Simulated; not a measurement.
Calculated 17O NMR of the central transition for CaPH3O4

Cell: an entry of the Crystallography Open Database (COD), ions relaxed with PBE at fixed cell.

Space group P2_1/c (No. 14); a = 7.7091, b = 6.7212, c = 7.9582 Å, β = 109.87°.

| site | Wyckoff | site symmetry | x | y | z |
| --- | --- | --- | --- | --- | --- |
| Ca | 4e | 1 | 0.3900 | 0.3719 | 0.1487 |
| H5 | 4e | 1 | 0.1876 | 0.4457 | 0.7787 |
| H9 | 4e | 1 | 0.8873 | 0.2720 | 0.5081 |
| H13 | 4e | 1 | 0.0037 | 0.4188 | 0.8212 |
| P | 4e | 1 | 0.7250 | 0.3656 | 0.5108 |
| O21 | 4e | 1 | 0.6762 | 0.5254 | 0.3610 |
| O25 | 4e | 1 | 0.7662 | 0.4474 | 0.6998 |
| O29 | 4e | 1 | 0.1395 | 0.4044 | 0.8737 |
| O33 | 4e | 1 | 0.5668 | 0.2089 | 0.4579 |

One atom of each set is listed.

All values are calculated (DFT, r2SCAN, plane waves and PAW, scalar-relativistic, 500 eV cutoff, Γ-centred 3×4×3 k-points, Fermi–Dirac smearing 0.02 eV), not measured.

17O has I = 5/2 and Q = -25.58 mb (Pyykkö 2018); at 9.4 T its Larmor frequency is ν₀ = 54.3 MHz. Only the quadrupole interaction is simulated: positions count from each site's isotropic chemical shift, and J coupling is left out, as are shift anisotropy and dipolar coupling, which fast spinning averages.

Simulated pattern of one O site (fast magic-angle spinning, Gaussian broadening 0.8 kHz):

(offset (kHz), height): (-24.51, 0), (-23.85, 0), (-23.19, 4), (-22.53, 8), (-21.87, 8), (-21.21, 9), (-20.55, 13), (-19.89, 20), (-19.23, 22), (-18.57, 22), (-17.91, 23), (-17.24, 24), (-16.58, 26), (-15.92, 27), (-15.26, 29), (-14.60, 31), (-13.94, 34), (-13.28, 43), (-12.62, 81), (-11.96, 100), (-11.30, 81), (-10.64, 75), (-9.97, 77), (-9.31, 88), (-8.65, 81), (-7.99, 65), (-7.33, 56), (-6.67, 51), (-6.01, 47), (-5.35, 44), (-4.69, 41), (-4.03, 39), (-3.37, 37), (-2.71, 35), (-2.04, 33), (-1.38, 32), (-0.72, 28), (-0.06, 10), (0.60, 0), (1.26, 0)

Q: Which |C_Q| and η does the pattern imply?

A: The pattern spans 23.0 kHz before broadening and its centre of gravity is at -10.0 kHz, which fixes P_Q; the places of the horns and steps fix η. That gives P_Q = 9.52 MHz, |C_Q| = 8.79 MHz and η = 0.72, the values that the calculation gives site O29 (2 H at 0.99 Å, angle 105°; also 1 Ca at 2.39 Å). The other sites have |C_Q| = 4.86, 4.94, 5.01 MHz. The sign of C_Q can't be read from the pattern.

At O29 V_zz stands upright on the plane of its two bonds (within 1°).

The largest force is 0.6 eV/Å, so the atoms aren't at the calculated equilibrium and relaxing them would move these values. The entry's hydrogen positions were far off; the other atoms hardly move on relaxation.

The run behind this (36 atoms in its input) needed 76 s (wall time) on one thread of Intel Xeon Platinum 8559C (Emerald Rapids). The command was `dft run input.yaml --threads 1 --pin off --max-ram 3072MiB --backend cpu --events-out ev --progress --plain --runs-dir out`. The host was shared, and the program was a development build.
